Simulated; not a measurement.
MgZnO2 as one 4-atom ordering (R3m) on the zincblende lattice, relaxed with r2SCAN, was run in a PAW code under altered settings. All numbers are computed, without spin polarisation but where a row says otherwise.

```
CELL_PARAMETERS angstrom
1.61376 0.93170 5.23639
-1.61376 0.93170 5.23639
0.00000 -1.86341 5.23639
ATOMIC_POSITIONS crystal
Mg 0.00124 0.00124 0.00124
Zn 0.49922 0.49922 0.49922
O 0.37384 0.37384 0.37384
O 0.87570 0.87570 0.87570
```

The base run's other keys:
```yaml
kpoints:
  mp_grid: { grid: [4, 4, 4] }
hamiltonian:
  xc: hse06
scf:
  occupations: { method: fixed }
  n_extra_bands: 5
```

It takes 16 iterations with 923 plane waves at 420 eV and 13 k points, and leaves a mean stress of +0.84 GPa. The gap over this mesh is 3.412 eV. It ran on 4 threads of Arm Neoverse V1, on a shared host.

Outcomes, with energy and stress as changes against the base:

| setting | outcome | ΔF (meV/atom) | Δ mean stress (GPa) | gap on the mesh (eV) | iterations | wall time |
| --- | --- | --- | --- | --- | --- | --- |
| hamiltonian.xc: lc_wpbe | converged | – | -1.8 | 8.728 | 18 | 13 s |
| scf.exx.singularity: regularized | converged | 0.0 | 0.0 | 3.414 | 16 | 10 s |
| basis.ecutrho_ratio: 8 | converged | 0.0 | 0.0 | 3.412 | 17 | 12 s |

A dash marks a value that wasn't obtained or can't be compared. Stress is positive in compression. The base took 11 s.

- hamiltonian.xc: lc_wpbe. The mean stress moves by -1.8 GPa and the gap on the mesh by +5.316 eV (to 8.728). It's another functional on the same cell, so totals aren't comparable.

Within 1 meV an atom, 0.1 GPa and 0.005 eV of the base stay: scf.exx.singularity: regularized; basis.ecutrho_ratio: 8.

The stress of a hybrid is loosely converged in these runs.

The meshes of the hybrids are coarse, so their gaps aren't converged to the digits shown.
